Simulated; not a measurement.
Method: DFT PBE, scalar-relativistic, plane waves, PAW. Settings: cutoff 420 eV, Γ-centred meshes spaced at most about 0.3 Å⁻¹, and about 0.25 Å⁻¹ or finer for metals (2π included), Gaussian smearing. No spin polarisation in the final relaxations.

These are static total energies at zero pressure. All come from trial cells, and lower structures may exist.

**Question.** These unrelaxed guesses for Sn2GeO2 are each relaxed within their symmetry. Order them by the energy at which they end, lowest first.
A.

Space group Cmmm (No. 65). a = 5.257 Å, b = 6.521 Å, c = 5.779 Å, α = 90.00°, β = 90.00°, γ = 90.00°
| atom | site | symmetry | x | y | z |
| --- | --- | --- | --- | --- | --- |
| Sn | 4j | m2m | 0.5000 | 0.6711 | 0.5000 |
| Ge | 2b | mmm | 0.5000 | 0.0000 | 0.0000 |
| O | 4j | m2m | 0.5000 | 0.9322 | 0.5000 |

B.

Space group P-6m2 (No. 187). a = 3.619 Å, b = 3.619 Å, c = 8.668 Å, α = 90.00°, β = 90.00°, γ = 120.00°
```
atom  site  symmetry       x       y       z
  Sn    2h       3m. 0.3333  0.6667  0.6761
  Ge    1e      -6m2  0.6667  0.3333  0.0000
   O    2i       3m. 0.6667  0.3333  0.7750
```

C.

Space group I4/mmm (No. 139). a = 4.148 Å, b = 4.148 Å, c = 10.377 Å, α = 90.00°, β = 90.00°, γ = 90.00°
```json
{"atom": "Sn", "site": "4e", "symmetry": "4mm", "x": "0.0000", "y": "0.0000", "z": "0.3787"}
{"atom": "Ge", "site": "2a", "symmetry": "4/mmm", "x": "0.0000", "y": "0.0000", "z": "0.0000"}
{"atom": "O", "site": "4d", "symmetry": "-4m2", "x": "0.0000", "y": "0.5000", "z": "0.2500"}
```

D.

Space group P-3m1 (No. 164). a = 3.842 Å, b = 3.842 Å, c = 6.631 Å, α = 90.00°, β = 90.00°, γ = 120.00°
| atom | site | symmetry | x | y | z |
| --- | --- | --- | --- | --- | --- |
| Sn | 2d | 3m. | 0.6667 | 0.3333 | 0.2803 |
| Ge | 1a | -3m. | 0.0000 | 0.0000 | 0.0000 |
| O | 2d | 3m. | 0.6667 | 0.3333 | 0.6270 |

**Answer.** C (ends in I4/mmm, 0 meV/atom), B (ends in P-6m2, 67 meV/atom), D (ends in P-3m1, 82 meV/atom), A (ends in Cmmm, 177 meV/atom).

The k mesh leaves some 4 meV/atom of noise in the energy of each metallic cell. Weakly bound directions are ill-defined at this level, which has no dispersion term (I4/mmm, P-6m2), and this can change margins and order among such cells. Cells relaxed within their symmetry can be saddle points. Some types were kept out of the candidates beforehand, so the set may lack a known form.

Cost: 4 of the runs behind this (PBE cell relaxation; inputs of 5 atoms) needed 1.8 to 5.9 min of wall time each, on one thread of Arm Neoverse V1. Launch command: `dft run input.yaml --threads 1 --pin off --max-ram 2560MiB --backend cpu --events-out ev --progress --plain --runs-dir out`. The hosts were shared, so the times are rough. The program was a development build.
